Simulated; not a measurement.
# Equation of state of tin, bcc

All numbers below come from DFT, RPBE, plane waves (420 eV) with PAW, scalar-relativistic. (PAW data from PBE, frozen cores regenerated.)

The cell is scaled uniformly from the relaxed one, with fractional coordinates and shape fixed. Energies are extrapolated to zero smearing, pressures are those at the given smearing. Magnetic state: spin not included.

| V (Å³/atom) | E − E₀ (meV/atom) | P (GPa) |
| --- | --- | --- |
| 25.002 | 76.2 | 7.78 |
| 26.139 | 32.7 | 4.66 |
| 27.275 | 8.7 | 2.21 |
| 28.412 | 0.2 | 0.26 |
| 29.548 | 4.0 | -1.30 |
| 30.685 | 17.7 | -2.55 |
| 31.821 | 39.5 | -3.56 |

Question: Fit a third-order Birch-Murnaghan equation.

Answer: V₀ = 28.59 Å³/atom, B₀ = 42 GPa, B₀′ = 4.6.

Run times: 7 timed runs behind this (RPBE equation of state) took 1.4 to 2.4 s of wall time each (median 1.7 s), on 2 threads of Intel Xeon Platinum 8175M (Skylake/Cascade Lake). The hosts were shared with other jobs. The program was a development build.
